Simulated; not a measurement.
# RbFeS$_{2}$ in the program, settings compared

The command:

```bash
dft run input.yaml --threads 1 --pin off --max-ram 2560MiB --backend cpu --events-out ev --progress --plain --runs-dir out
```

Input:

```yaml
crystal:
  lattice:
    - [0.0, 6.071131, 0.0]
    - [6.071131, 0.0, 0.0]
    - [3.035566, 3.035566, -5.980294]
  atoms:
    - { symbol: Rb, position: [0.0, 0.0, 0.0] }
    - { symbol: Rb, position: [0.75, 0.25, 0.5] }
    - { symbol: Fe, position: [0.5, 0.5, 0.0] }
    - { symbol: Fe, position: [0.25, 0.75, 0.5] }
    - { symbol: S, position: [0.375, 0.3854, 0.75] }
    - { symbol: S, position: [0.6146, 0.125, 0.25] }
    - { symbol: S, position: [0.875, 0.8646, 0.75] }
    - { symbol: S, position: [0.1354, 0.625, 0.25] }
  symmetry: { tolerance: 0.0003 }
kpoints:
  mp_grid: { grid: [4, 4, 4], shift: [0, 0, 0] }
magnetization:
  spin_polarized: false
scf:
  occupations: { method: fermi_dirac }
hamiltonian:
  pseudopotentials: { kind: paw }
  xc: pbesol
basis:
  ecutwfc: 420
output:
  forces: true
  stress: true
  eigenvalues: true
```

Origin of the cell: a known structure type with other elements, at an estimated volume, so it need not be a known compound.

The smearing width isn't typed, so it takes its default of 0.1 eV.

Output of this run (shortened):

```
Pseudopotentials: kind: paw
Pseudopotential: Rb, paw, valence charge 9, recommended cutoff 420 eV (normal), Rb.paw
Pseudopotential: Fe, paw, valence charge 16, recommended cutoff 420 eV (normal), Fe.paw
Pseudopotential: S, paw, valence charge 6, recommended cutoff 420 eV (normal), S.paw
Functional definition: PBEsol
  exchange = pbesol_x
  correlation = pbesol_c
Crystal: 8 atoms, lattice volume = 220.425 Å³
Basis set: ecut = 420 eV, 4283 PW (Γ), exchange–correlation on 90×90×100 points (8 copies of the dense FFT grid, shifted against one another)
Bands: 45, of which v1, the nominal top of the filled ones, is band 37 counted from 1 (36 counted from 0)
Symmetry: 8 space group operations
Space group: I-42d (ITA 122), of the structure as read, at distance tolerance 1.8e-3 Å
k-points: 13 of 64 (time reversal used)
[… 8 lines left out …]
Initial density: superposition of atomic densities (neutral atoms: chi_scale 0, normalization atom), corrected by the library's trained network
Functional: x = pbesol(κ = 0.804, μ = 0.123457), c = pbesol(β = 0.046)
SCF iter   1: F=—  HF=-18866.054671 eV  Δρ=8.66e-3  dr2=1.84e-1
SCF iter   2: F=—  HF=-18866.025682 eV  Δρ=5.41e-3  dr2=3.50e-2
SCF iter   3: F=—  HF=-18866.024923 eV  Δρ=4.74e-3  dr2=3.60e-2
SCF iter   4: F=—  HF=-18866.021859 eV  Δρ=2.24e-3  dr2=7.71e-3
SCF iter   5: F=—  HF=-18866.021211 eV  Δρ=1.45e-3  dr2=2.55e-3
SCF iter   6: F=—  HF=-18866.020862 eV  Δρ=1.73e-4  dr2=6.87e-5
SCF iter   7: F=—  HF=-18866.020758 eV  Δρ=2.01e-5  dr2=6.76e-7
SCF iter   8: F=—  HF=-18866.020758 eV  Δρ=1.12e-5  dr2=3.37e-7
SCF iter   9: F=-18866.020758 eV  HF=-18866.020758 eV  Δρ=4.36e-6  dr2=3.81e-8
SCF 1 converged in 9 iterations: F = -18866.020758 eV  dr2 = 3.81e-8
SCF converged after 9 iterations
Free energy (F): -18866.020758 eV
Harris-Foulkes:  -18866.020758 eV  (|F-HF|=3.36e-8)
Internal energy: -18865.514515 eV  (E = F + TS)
E sigma→0 (E₀):  -18865.767637 eV
Entropy (-TS):   -0.506243 eV (-63.280 meV/atom)
Fermi energy:    4.364001 eV
--- Per-component energies (eV) ---
  E_band       = -1019.960613
  E_kinetic    = 1500.939955
  E_local      = -8928.307122  (includes V_loc(G=0)·N_el)
  E_nonlocal   = 920.657898
  E_hartree    = 3548.069812
  E_xc         = -866.987919
  E_vxc        = -911.216504  (∫ρ·V_xc dr)
  E_paw        = -10149.060705  (= ΣΔE_a)
  E_vpaw       = -698.155463  (= ΣTr[D̂ρ^β])
  E_aug_tail   = 0.001678  (compensation charges beyond the density's cutoff)
  E_ewald      = -4891.681654
  E_core_change = 0.853542  (= ΣΔE_core)
  E_smearing   = -0.506243  (= −TS)
  Σ components = -18866.020758   (vs F -18866.020758, Δ=0.00e0)
--- Forces (eV/Å), atoms counted from 1 ---
  atom   1  Rb     0.000000    -0.000000     0.000000
  atom   2  Rb     0.000000     0.000000    -0.000000
  atom   3  Fe     0.000000     0.000000     0.000000
  atom   4  Fe     0.000000     0.000000     0.000000
  atom   5  S      5.082678    -0.000000     0.000000
  atom   6  S      0.000000    -5.082678    -0.000000
  atom   7  S     -5.082678     0.000000    -0.000000
  atom   8  S     -0.000000     5.082678     0.000000
  max |Σ_I F_I| component: 8.88e-16 eV/Å
--- Stress (GPa, compression-positive) ---
       -1.111487      -0.000000       0.000000
       -0.000000      -1.111487       0.000000
        0.000000       0.000000      -2.361904
  P = ⅓ Tr σ = -1.5283 GPa (-15.283 kbar)
```

The same input was run again with these changes:

1. `scf.eigensolver.kind` default → davidson; `hamiltonian.dispersion` default → d3bjatm; `hamiltonian.xc` pbesol → revpbe
2. `basis.ecutwfc` 420 → "550 eV"
3. `hamiltonian.xc` pbesol → rpbe
4. `kpoints.mp_grid.shift` [0, 0, 0] → [0.5, 0.5, 0.5]; `scf.n_extra_bands` default → 32

```json
{"run": "base", "end": "converged", "SCF iterations": "9", "P (GPa)": "-1.53", "max force component (eV/Å)": "5.083", "moment (μB)": "–", "ΔE(σ→0) (meV/atom)": "0"}
{"run": "1", "end": "converged", "SCF iterations": "10", "P (GPa)": "-0.76", "max force component (eV/Å)": "5.178", "moment (μB)": "–", "ΔE(σ→0) (meV/atom)": "–"}
{"run": "2", "end": "converged", "SCF iterations": "10", "P (GPa)": "-1.53", "max force component (eV/Å)": "5.083", "moment (μB)": "–", "ΔE(σ→0) (meV/atom)": "-0.66"}
{"run": "3", "end": "converged", "SCF iterations": "9", "P (GPa)": "2.72", "max force component (eV/Å)": "5.171", "moment (μB)": "–", "ΔE(σ→0) (meV/atom)": "–"}
{"run": "4", "end": "converged", "SCF iterations": "10", "P (GPa)": "-1.53", "max force component (eV/Å)": "5.081", "moment (μB)": "–", "ΔE(σ→0) (meV/atom)": "0.03"}
```

Energies are compared only where functional, datasets, charge and starting cell are the same.

Caveats of the base run: no spin polarisation, so a magnetic state may lie lower; the given cell is far from equilibrium, with atoms too close or a volume far off.

Run 1: forces of this functional can be a tenth off on datasets made under PBE.
Run 3: forces of this functional can be a tenth off on datasets made under PBE.
Run 4: the k mesh keeps only part of the crystal's symmetry.

The base run ran for 14 s on 1 thread of Intel(R) Xeon(R) Platinum 8259CL CPU @ 2.50GHz (Skylake/Cascade Lake) (shared host), peak memory 0.59 GiB, from the program's own first density.
